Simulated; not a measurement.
Zn2SeS, ordered on the zincblende lattice (P-4m2) with 4 atoms a cell, relaxed with r2SCAN. Space group P-4m2 (No. 115), tetragonal; conventional cell a = 3.909 Å, c = 5.523 Å, 21.10 Å³ an atom. S is surrounded by 4 Zn at 2.35 Å; Zn is surrounded by 2 S at 2.35 Å and 2 Se at 2.43 Å; Se is surrounded by 4 Zn at 2.43 Å.

The axes x, y and z are those of this cell:
```xyz
4
Lattice="3.9091 0.0000 0.0000 0.0000 3.9091 0.0000 0.0000 0.0000 5.5227" Properties=species:S:1:pos:R:3 pbc="T T T"
S     0.0000    0.0000    0.0000
Zn    0.0000    1.9545    4.2133
Se    1.9545    1.9545    2.7613
Zn    1.9545    0.0000    1.3093
```

Unstrained: The PBE gap is direct at Γ: 1.616 eV. With r2SCAN the gap is 2.168 eV and direct, at Γ. With HSE06 the gap is 2.771 eV and direct, at Γ. Meshes: PBE 6×6×6, r2SCAN 6×6×6, HSE06 4×4×4. Strains are changes of length per length. After each strain the atoms were relaxed again with r2SCAN within the symmetry that the strain leaves, so tilts or polar shifts that break it weren't tested; points keep the names that they have in the unstrained zone. No spin polarisation. The prototype was imposed, so other structures may be more stable.

(1) Apply uniaxial +1.28 % along x, other directions held. How far does the gap move, against the unstrained cell?

(2) Apply uniaxial +4.37 % along z, other directions held. How far does the gap move, against the unstrained cell?

Results:

(1) PBE: the gap goes from 1.616 to 1.535 eV (-0.081 eV); with r2SCAN the top three valence levels at Γ, grouped 2+1 from the top over 64 meV, become 1+1+1 over 78 meV. r2SCAN: the gap goes from 2.168 to 2.084 eV (-0.084 eV). HSE06: the gap goes from 2.771 to 2.684 eV (-0.087 eV). The r2SCAN energy rises by 1.3 meV an atom.

(2) PBE: the gap goes from 1.616 to 1.383 eV (-0.233 eV); with r2SCAN the top three valence levels at Γ, grouped 2+1 from the top over 64 meV, become 2+1 over 237 meV. r2SCAN: the gap goes from 2.168 to 1.926 eV (-0.242 eV). HSE06: the gap goes from 2.771 to 2.520 eV (-0.251 eV). The r2SCAN energy rises by 11.8 meV an atom.

The runs are scalar-relativistic, without spin-orbit coupling.

The meshes of the hybrids are coarse, so their gaps aren't converged to the digits shown.

The splittings at Γ are without spin-orbit coupling, which regroups them where it is of like size or larger.

Wall times with 4 atoms in the input: PBE single point (2 runs), 1.8 to 3 s each on 4 threads; r2SCAN single point (3 runs), 4 to 17 s each on 2 to 4 threads; PBE band structure, 12 s on 2 threads; PBE relaxation, 23 s on 2 threads; HSE06 single point (3 runs), 31 to 91 s each on 2 to 4 threads; r2SCAN relaxation, 34 s on 2 threads. They ran on Arm Neoverse V1 (where recorded). Launch command of the longest: `dft run input.yaml --threads 2 --pin off --max-ram 2211MiB --backend cpu --events-out ev --progress --plain --runs-dir out`. This isn't a like-for-like benchmark. Some hosts were shared, and the program was a development build.
